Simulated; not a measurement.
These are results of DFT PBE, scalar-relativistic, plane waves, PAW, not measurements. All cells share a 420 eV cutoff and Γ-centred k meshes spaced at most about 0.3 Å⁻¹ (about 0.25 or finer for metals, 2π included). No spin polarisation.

These are static total energies at zero pressure.

Compare these two cells of Al2BSb3, each relaxed at this level.

1.

```yaml
crystal:
  lattice:
    - [4.15729, 0.00000, 0.00000]
    - [-2.07865, 3.60032, 0.00000]
    - [0.00000, 0.00000, 20.97060]
  atoms:
    - { symbol: Al, position: [0.66667, 0.33333, 0.50604] }
    - { symbol: Al, position: [0.66667, 0.33333, 0.82908] }
    - { symbol: Al, position: [0.33333, 0.66667, 0.00604] }
    - { symbol: Al, position: [0.33333, 0.66667, 0.32908] }
    - { symbol: B, position: [0.66667, 0.33333, 0.16885] }
    - { symbol: B, position: [0.33333, 0.66667, 0.66885] }
    - { symbol: Sb, position: [0.66667, 0.33333, 0.27933] }
    - { symbol: Sb, position: [0.66667, 0.33333, 0.63523] }
    - { symbol: Sb, position: [0.66667, 0.33333, 0.95656] }
    - { symbol: Sb, position: [0.33333, 0.66667, 0.13523] }
    - { symbol: Sb, position: [0.33333, 0.66667, 0.45656] }
    - { symbol: Sb, position: [0.33333, 0.66667, 0.77933] }
```

2.

```yaml
crystal:
  lattice:
    - [4.17667, 0.00000, 0.00000]
    - [-2.08834, 3.61711, 0.00000]
    - [0.00000, 0.00000, 10.41738]
  atoms:
    - { symbol: Al, position: [0.33333, 0.66667, 0.01202] }
    - { symbol: Al, position: [0.66667, 0.33333, 0.65692] }
    - { symbol: B, position: [0.00000, 0.00000, 0.33787] }
    - { symbol: Sb, position: [0.66667, 0.33333, 0.91361] }
    - { symbol: Sb, position: [0.00000, 0.00000, 0.55851] }
    - { symbol: Sb, position: [0.33333, 0.66667, 0.27108] }
```

Question: Which form is favoured at zero pressure, and by what margin per atom?

Answer: Cell 2 is lower, by 11 meV/atom. Cell 1 has Al and B ordered on wurtzite sites, space group P6_3mc (No. 186), 26.2 Å³/atom and no gap on its mesh; cell 2 has Al and B ordered on zinc blende sites, space group P3m1 (No. 156), 26.2 Å³/atom and no gap. Counting Sb atoms around Al and B (those within 1.25 times the shortest such distance or 1.15 times the sum of covalent radii; a plus sign parts nearer from farther groups), cell 1 has Al 4, B 4 and cell 2 has Al 4, B 1+3. Even the lower one lies +0.18 eV/atom against the reference forms of the elements (uncorrected), so neither is stable at this level. Both come from invented guesses. The lowest form computed isn't among them: it has Al and B ordered on wurtzite sites, space group Cmc2_1 (No. 36), 25.7 Å³/atom and lies 91 meV/atom below the best shown.

The k mesh leaves some 4 meV/atom of noise in the energy of each metallic cell. Spin–orbit coupling, which can matter for Sb, is left out. Cells relaxed within their symmetry can be saddle points. Some types were kept out of the candidates beforehand, so the set may lack a known form.

The small preference for cell 2 matches the usual leaning of weakly ionic III–V compounds towards zinc blende stacking over wurtzite. Both cells keep tetrahedral neighbours and the same volume per atom, so the stacking changes mainly the more distant contacts. The differing counts around B don't mark a real change in bonding: in both cells B has a short axial bond to Sb and longer ones within the layer.

That distortion reflects the size mismatch between Al and B. Whole layers of each must share one in-plane lattice, which stretches the B–Sb bonds and flattens the boron layer. The much lower Cmc2_1 form probably gains by arranging the cations so that both kinds of bond come nearer their preferred lengths, a larger effect than stacking. The positive energy against the elements suggests that strain and the strong bonding lost from elemental boron outweigh the gain from Al–Sb bonds.

Isovalent Al and B satisfy the octet count, so a semiconductor would be expected; the missing gap may reflect PBE's gap underestimation, stretched B–Sb bonds, or both.
